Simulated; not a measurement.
The cell is ZnSnP₂, ordered on the wurtzite lattice (P3m1) with 4 atoms a cell; cell and atoms were relaxed with r2SCAN. Zn is surrounded by 4 P at 2.36–2.49 Å; Sn is surrounded by 4 P at 2.46–2.57 Å; P is surrounded by 1 Zn at 2.49 Å and 3 Sn at 2.57 Å; P is surrounded by 3 Zn at 2.36 Å and 1 Sn at 2.46 Å.

Space group P3m1 (No. 156). a = 3.989 Å, b = 3.989 Å, c = 6.586 Å, α = 90.00°, β = 90.00°, γ = 120.00°

| atom | site | symmetry | x | y | z |
| --- | --- | --- | --- | --- | --- |
| Zn | 1b | 3m. | 0.3333 | 0.6667 | 0.9744 |
| Sn | 1c | 3m. | 0.6667 | 0.3333 | 0.5243 |
| P | 1b | 3m. | 0.3333 | 0.6667 | 0.3528 |
| P | 1c | 3m. | 0.6667 | 0.3333 | 0.8985 |

The questions ask for values computed with a plane-wave code on this geometry. Note: simulated data, non-magnetic, for a generated structure that need not be the stable one.

Task: Is there a gap with PBE, and of what kind?

Result: PBE gives no gap: the lowest nominally empty band dips 0.01 eV below the top of the last filled one (its bottom at Γ–A (0.10 of the way from Γ), the top at Γ), so the cell is a metal or semimetal at this level.

Task: How does the gap change from PBE to LDA (12×12×4)?

Result: With LDA the bands overlap by 0.01 eV (counted from 1, band 18 peaks at Γ and band 19 bottoms out at Γ–A (0.10 of the way from Γ)): no gap.

Task: What does PBE+SOC give for the gap (12×12×4 mesh)?

Result: With PBE+SOC the valence top lies at Γ and the conduction bottom at Γ–A (0.10 of the way from Γ), 0.02 eV higher; the smallest vertical gap, at Γ, is 0.03 eV. (With 0.02 eV of smearing so small a gap leaves both edges partly filled, and it could close between the points sampled.) Least and direct gap differ so little that the kind isn't settled.

Task: How does the gap change from PBE to r2SCAN (12×12×4)?

Result: With r2SCAN the gap is 0.01 eV and direct, at Γ. (This is within a few times the smearing of 0.02 eV, so the filling near the edges can be smeared.)

Task: What does HSE06 give for the gap (6×6×4 mesh)?

Result: With HSE06 the gap is 0.40 eV and direct, at Γ.

Task: Roughly how does the cost of the HSE06+SOC run (6×6×2) compare with r2SCAN's (12×12×4)?

Result: About 30 times as much (29 core-minutes against 60 core-seconds, on a shared machine).

Only the levels marked +SOC include spin-orbit coupling.

Where an edge lies off the special points, it is a point of the mesh or the k point where a search put PBE's edge or least direct gap, reused for the other functionals, whose own edges may lie a little apart.

The meshes of the hybrids are coarse, so their gaps aren't converged to the digits shown.

Gaps under 0.1 eV (PBE+SOC, r2SCAN) can't be told from a closed one: the bands may be in normal order or already inverted, which a gap's size doesn't show.
